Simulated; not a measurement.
5 guesses for MgIr₄C₃ and where they end

The calculation used DFT PBE, scalar-relativistic, plane waves, PAW. All cells share a 420 eV cutoff and Γ-centred k meshes spaced about 0.3 Å⁻¹ or finer (0.25 for metals, 2π included). No spin polarisation in the final relaxations.

Each guess was relaxed in cell and atoms at zero pressure, within the symmetry of its start. All energies are static (0 K, no zero-point motion). Coordination counts C atoms around Ir and Mg (those within 1.25 times the shortest such distance or 1.15 times the sum of covalent radii, 1.27 where that leaves under three; a plus sign parts nearer from farther groups; the shortest distance is added where it exceeds 1.18 times the sum of covalent radii; a slash parts the counts of unlike sites).

```csv
guess,made from,start group,V start (Å³/atom),end group,V end (Å³/atom),coordination at the end,gap on mesh (eV),E over the lowest end (meV/atom)
1,random cell,R3m,17.0,?,?,?,?,?
2,random cell,P4mm,15.5,P4mm,16.0,"Mg 4+4 from 3.3 Å, Ir 3",0,0
3,AlNi4As3 type,P-6m2,12.6,P-6m2,12.4,"Mg 6 from 3.7 Å, Ir 3/3+3",0,41
4,EuCu4P3 type,P4/mmm,12.1,P4/mmm,11.8,"Mg 8+2 from 2.8 Å, Ir 4",0,110
5,random cell,I4/mmm,16.8,I4/mmm,16.1,"Mg 2+8 from 3.0 Å, Ir 3",0,70
```

Guess 1 as it starts:

```xyz
8
Lattice="3.2738 1.8901 3.6552 -3.2738 1.8901 3.6552 0.0000 -3.7802 3.6552" Properties=species:S:1:pos:R:3 pbc="T T T"
Mg    0.0000    0.0000    2.9873
Ir   -1.8494    1.0677    3.5411
Ir    0.0000   -2.1355    3.5411
Ir    1.8494    1.0677    3.5411
Ir    0.0000    0.0000    6.8304
C     2.1671   -1.2512    8.3356
C     0.0000    2.5024    8.3356
C    -2.1671   -1.2512    8.3356
```

Q: Predict the end of this guess and its energy over the lowest end.

A: It ends in space group R3m (No. 160), with a = 7.111 Å, c = 7.519 Å, 13.7 Å³/atom and no gap. It lies 139 meV/atom over the lowest end, above guess 4 and so the highest of the set. Counting C atoms around Ir and Mg, this end has Mg 3 from 2.8 Å, Ir 3 and the lowest (guess 2) has Mg 4+4 from 3.3 Å, Ir 3.

```
Mg Ir C
1.0
     3.55548    2.05276    2.50636
    -3.55548    2.05276    2.50636
     0.00000   -4.10551    2.50636
Mg Ir C
1 4 3
Direct
  0.30143 0.30143 0.30143
  0.13121 0.72441 0.13121
  0.13121 0.13121 0.72441
  0.72441 0.13121 0.13121
  0.64588 0.64588 0.64588
  0.89082 0.42884 0.89082
  0.89082 0.89082 0.42884
  0.42884 0.89082 0.89082
```

The zero of energy is the elements' standard structures at the same level; no fitted shifts are applied.

Q: Is the lowest end bound against the elements?

A: No: its formation energy is +0.56 eV/atom. It can't be a ground state, since the elements alone are lower.

Spin–orbit coupling, which can matter for Ir, is left out. The reference form of C is held partly by dispersion forces, which this level lacks. With atoms moved at random, P4mm came back. Without a clear test, and held by symmetry: P-6m2, I4/mmm, P4/mmm and R3m. A lower structure may well exist outside this small set. Some types were kept out of the candidates beforehand, so the set may lack a known form.

Timing: 10 of the runs behind this (PBE cell relaxation; inputs of 8 atoms) needed 31 s to 2.7 min of wall time each (median 66 s), on one thread of Intel Xeon Platinum 8488C (Sapphire Rapids). Launch command: `dft run input.yaml --threads 1 --pin off --max-ram 2560MiB --backend cpu --events-out ev --progress --plain --runs-dir out`. The hosts were shared with other jobs. The program was a development build.
